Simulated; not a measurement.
# SrMg$_{2}$Bi$_{2}$: reading a single point

```
Sr Mg Bi
1.0
     4.86121    0.00000    0.00000
    -2.43061    4.20993    0.00000
     0.00000    0.00000    7.87410
Sr Mg Bi
1 2 2
Direct
  0.00000 0.00000 0.00000
  0.33330 0.66670 0.63010
  0.66670 0.33330 0.36990
  0.33330 0.66670 0.24130
  0.66670 0.33330 0.75870
```

Level: PBE, no spin polarisation; 420 eV; 8×8×5 Γ-centred mesh; fermi-dirac occupations (width 0.1 eV); the program, fixed geometry.

**Formation energy.** -0.59 eV an atom against the elements' usual phases (free molecules for gases, crystals otherwise, with no correction for O₂ or N₂), so it is bound against them; other compounds may still compete. Relaxing would lower it.
**Stress.** The pressure is 0.3 GPa (compression positive), so with the atoms held at these fractions the cell is close to zero pressure.
**Contacts.** Mg–Bi at 2.98 Å: least valence density 0.15 e/Å³ and ELF 0.13 there, a closed-shell (ionic or weak) contact. Sr–Bi at 3.39 Å: least valence density 0.12 e/Å³ and ELF 0.13 there, a closed-shell (ionic or weak) contact. Mg–Mg at 3.47 Å: least valence density 0.08 e/Å³ and ELF 0.37 there. These are pseudo-fields; inside the PAW spheres they differ from the all-electron ones.
**Electronic structure.** The gap is 0.42 eV, direct at the points sampled.
**Charges.** Bader charges in e: Sr +1.34, Mg +1.41, Bi -2.08. In the mean Mg gives up most and Bi takes most.
**Forces.** The largest is on Bi4 (and as large on other atoms): 0.41 eV/Å, components (0.00, 0.00, 0.41). It makes 70° with the line to a nearest neighbour, Mg3 at 2.98 Å.

Origin: a known structure type with other elements, at an estimated volume, so it need not be a known compound. Caveats: no spin-orbit coupling, which can shift this gap by tenths of an eV.

The run behind this (5 atoms in its input) took 45 s of wall time on one thread (processor not recorded). The program was a development build.
